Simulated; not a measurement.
Run on Fe3C

System: Fe$_{3}$C, a cell derived from the structure in space group 62 by a strain and random displacements, 16 atoms in the cell.

Input (lattice in Å, positions in fractions of it; a bare `kind: paw` takes the build's default datasets)
```yaml
crystal:
  lattice:
    - [0.004721, -0.015807, 4.523384]
    - [5.087662, -0.069992, 0.005288]
    - [-0.093773, 6.784406, -0.023721]
  atoms:
    - { symbol: Fe, position: [0.739231, 0.38241, 0.167952], spin: 4.0 }
    - { symbol: Fe, position: [0.222254, 0.805537, 0.678209], spin: 4.0 }
    - { symbol: Fe, position: [0.547391, 0.887554, 0.177196], spin: 4.0 }
    - { symbol: Fe, position: [0.056997, 0.297719, 0.678599], spin: 4.0 }
    - { symbol: Fe, position: [0.21345, 0.518523, 0.998305], spin: 4.0 }
    - { symbol: Fe, position: [0.730053, 0.66585, 0.853626], spin: 4.0 }
    - { symbol: Fe, position: [0.069171, 0.024018, 0.353583], spin: 4.0 }
    - { symbol: Fe, position: [0.569167, 0.178096, 0.490866], spin: 4.0 }
    - { symbol: Fe, position: [0.549261, 0.163656, 0.862171], spin: 4.0 }
    - { symbol: Fe, position: [0.046174, 0.024834, 0.991176], spin: 4.0 }
    - { symbol: Fe, position: [0.759347, 0.669173, 0.493116], spin: 4.0 }
    - { symbol: Fe, position: [0.228437, 0.517523, 0.352281], spin: 4.0 }
    - { symbol: C, position: [0.323396, 0.215342, 0.183594] }
    - { symbol: C, position: [0.840778, 0.955075, 0.668772] }
    - { symbol: C, position: [0.961507, 0.733037, 0.168982] }
    - { symbol: C, position: [0.45315, 0.468895, 0.673745] }
kpoints:
  mp_grid: { grid: [3, 2, 2] }
hamiltonian:
  xc: r2scan
  pseudopotentials: { kind: paw }
scf:
  occupations: { method: fermi_dirac, width: 0.15 }
output:
  forces: true
  stress: true
magnetization:
  spin_polarized: true
basis:
  ecutwfc: 350
```

These are results of r²SCAN, plane waves, PAW datasets (generated soft set 1), not measurements.

What the run gave

- Pressure: -2.48 GPa
- Largest force: 1.715 eV/Å on Fe11
- Smearing term TS: 49.3 meV/atom
- Net moment: 26.78 μB
- Valence electrons: 208
- Irreducible k-points: 8
- CPU time: of the order of 9 core-minutes on a shared host

```json
{"atom": "Fe1", "Fx (eV/Å)": "0.280", "Fy (eV/Å)": "0.231", "Fz (eV/Å)": "-0.826", "moment (μB)": "2.46"}
{"atom": "Fe2", "Fx (eV/Å)": "-0.376", "Fy (eV/Å)": "0.057", "Fz (eV/Å)": "1.390", "moment (μB)": "2.19"}
{"atom": "Fe3", "Fx (eV/Å)": "-0.650", "Fy (eV/Å)": "0.042", "Fz (eV/Å)": "0.730", "moment (μB)": "2.31"}
{"atom": "Fe4", "Fx (eV/Å)": "0.167", "Fy (eV/Å)": "-0.292", "Fz (eV/Å)": "0.266", "moment (μB)": "2.32"}
{"atom": "Fe5", "Fx (eV/Å)": "-0.263", "Fy (eV/Å)": "-0.687", "Fz (eV/Å)": "0.630", "moment (μB)": "2.20"}
{"atom": "Fe6", "Fx (eV/Å)": "0.007", "Fy (eV/Å)": "0.519", "Fz (eV/Å)": "-0.663", "moment (μB)": "2.22"}
{"atom": "Fe7", "Fx (eV/Å)": "-0.237", "Fy (eV/Å)": "0.628", "Fz (eV/Å)": "-0.451", "moment (μB)": "2.05"}
{"atom": "Fe8", "Fx (eV/Å)": "-0.304", "Fy (eV/Å)": "0.026", "Fz (eV/Å)": "0.122", "moment (μB)": "2.26"}
{"atom": "Fe9", "Fx (eV/Å)": "0.043", "Fy (eV/Å)": "-0.268", "Fz (eV/Å)": "0.218", "moment (μB)": "2.47"}
{"atom": "Fe10", "Fx (eV/Å)": "-0.107", "Fy (eV/Å)": "-0.425", "Fz (eV/Å)": "0.077", "moment (μB)": "2.22"}
{"atom": "Fe11", "Fx (eV/Å)": "-0.680", "Fy (eV/Å)": "-0.797", "Fz (eV/Å)": "-1.358", "moment (μB)": "2.18"}
{"atom": "Fe12", "Fx (eV/Å)": "0.492", "Fy (eV/Å)": "0.895", "Fz (eV/Å)": "0.446", "moment (μB)": "2.21"}
{"atom": "C13", "Fx (eV/Å)": "0.514", "Fy (eV/Å)": "-0.598", "Fz (eV/Å)": "0.573", "moment (μB)": "-0.19"}
{"atom": "C14", "Fx (eV/Å)": "1.293", "Fy (eV/Å)": "0.413", "Fz (eV/Å)": "-0.642", "moment (μB)": "-0.18"}
{"atom": "C15", "Fx (eV/Å)": "-0.420", "Fy (eV/Å)": "0.292", "Fz (eV/Å)": "-0.501", "moment (μB)": "-0.18"}
{"atom": "C16", "Fx (eV/Å)": "0.244", "Fy (eV/Å)": "-0.034", "Fz (eV/Å)": "-0.011", "moment (μB)": "-0.19"}
```
Site moments are counted near each atom and needn't add up to the net moment.

Stress tensor in GPa, compression positive:
```
 0.51  3.28 -0.48
 3.28 -5.88 -0.02
-0.48 -0.02 -2.07
```

The stress includes the program's correction for the finite plane-wave basis, here a large one of 3.1 GPa.

The k-mesh is coarse, so these values belong to this mesh and can lie far from the converged ones. The cutoff lies below the one recommended for these datasets. One magnetic order was tried; another may lie lower.
